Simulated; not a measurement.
**Settings compared: LiCrSe2**

Launch command:

```bash
dft run input.yaml --threads 1 --pin off --max-ram 2560MiB --backend cpu --events-out ev --progress --plain --runs-dir out
```

input.yaml:

```yaml
crystal:
  lattice:
    - [1.826319, 3.163273, 0.0]
    - [-1.826319, 3.163273, 0.0]
    - [0.0, 0.0, 6.362524]
  atoms:
    - { symbol: Cr, position: [0.0, 0.0, 0.0] }
    - { symbol: Se, position: [0.3333, 0.3334, 0.2247] }
    - { symbol: Se, position: [0.6667, 0.6666, 0.7753] }
    - { symbol: Li, position: [0.0, 0.0, 0.5] }
  symmetry: { tolerance: 0.0003 }
kpoints:
  mp_grid: { grid: [6, 6, 3], shift: [0, 0, 0] }
magnetization:
  spin_polarized: false
scf:
  occupations: { method: fermi_dirac, width: 0.0841 }
hamiltonian:
  pseudopotentials: { kind: paw }
  xc: pbe
basis:
  ecutwfc: 420
output:
  forces: true
  stress: true
  eigenvalues: true
```

Origin of the cell: a known structure type with other elements, at an estimated volume, so it need not be a known compound.

Output of this run (shortened):

```
SCF iter   1: F=—  HF=-14522.778074 eV  Δρ=1.37e-3  dr2=7.44e-4
SCF iter   2: F=—  HF=-14522.780608 eV  Δρ=1.04e-3  dr2=4.04e-4
SCF iter   3: F=—  HF=-14522.780552 eV  Δρ=7.82e-4  dr2=1.86e-4
SCF iter   4: F=—  HF=-14522.780501 eV  Δρ=2.14e-4  dr2=2.59e-5
SCF iter   5: F=—  HF=-14522.780499 eV  Δρ=8.49e-5  dr2=5.93e-6
SCF iter   6: F=—  HF=-14522.780498 eV  Δρ=3.15e-5  dr2=1.23e-6
SCF iter   7: F=-14522.780498 eV  HF=-14522.780498 eV  Δρ=5.50e-6  dr2=1.67e-8
SCF 1 converged in 7 iterations: F = -14522.780498 eV  dr2 = 1.67e-8
SCF converged after 7 iterations
Free energy (F): -14522.780498 eV
Harris-Foulkes:  -14522.780498 eV  (|F-HF|=1.28e-8)
Internal energy: -14522.621145 eV  (E = F + TS)
E sigma→0 (E₀):  -14522.700822 eV
Entropy (-TS):   -0.159354 eV (-39.838 meV/atom)
Fermi energy:    9.394742 eV
--- Per-component energies (eV) ---
  E_band       = -1086.098722
  E_kinetic    = 599.960261
  E_local      = -7171.242150  (includes V_loc(G=0)·N_el)
  E_nonlocal   = -1144.385100
  E_hartree    = 3415.800676
  E_xc         = -357.788612
  E_vxc        = -387.041196  (∫ρ·V_xc dr)
  E_paw        = -5039.296243  (= ΣΔE_a)
  E_vpaw       = 185.001358  (= ΣTr[D̂ρ^β])
  E_aug_tail   = -0.000838  (compensation charges beyond the density's cutoff)
  E_ewald      = -4825.669139
  E_smearing   = -0.159354  (= −TS)
  Σ components = -14522.780498   (vs F -14522.780498, Δ=0.00e0)
--- Forces (eV/Å), atoms counted from 1 ---
  atom   1  Cr    -0.000000    -0.000000     0.000000
  atom   2  Se    -0.000000     0.000000    -0.348157
  atom   3  Se     0.000000     0.000000     0.348157
  atom   4  Li    -0.000000    -0.000000     0.000000
  max |Σ_I F_I| component: 5.78e-19 eV/Å
--- Stress (GPa, compression-positive) ---
       -5.069891      -0.000000      -0.000000
       -0.000000      -5.069891      -0.000000
       -0.000000      -0.000000      -4.143901
  P = ⅓ Tr σ = -4.7612 GPa (-47.612 kbar)
```

The same input was run again with these changes:

1. `scf.initial_density.chi_scale` default → 0.0
2. `hamiltonian.pseudopotentials` { kind: paw } → { kind: nc, accuracy: standard }; `basis.xc_grid` default → 2
3. `hamiltonian.hubbard` default → { sites: [{ species: Cr, l: d, u_eff: 8.0 }], double_counting: fll }
4. `hamiltonian.pseudopotentials` { kind: paw } → { kind: nc, accuracy: standard }; `hamiltonian.dispersion` default → d3bj

```csv
run,end,SCF iterations,P (GPa),max force component (eV/Å),gap on mesh (eV),moment (μB),ΔE(σ→0) (meV/atom)
base,converged,7,-4.76,0.348,–,–,0
1,converged,12,-4.76,0.348,–,–,0.00
2,converged,10,-17.57,1.295,–,–,–
3,converged,21,5.04,0.511,–,–,–
4,converged,10,-20.63,1.290,–,–,–
```

Energies are compared only where functional, datasets, charge and starting cell are the same.

Caveats of the base run: no spin polarisation, so a magnetic state may lie lower; the k mesh is coarse if the cell is a metal.

Run 2: the cutoff lies below the datasets' advice.
Run 4: the cutoff lies below the datasets' advice.

The base run took 2.4 s of wall time on 1 CPU thread(s) of a shared host, from the program's own first density.
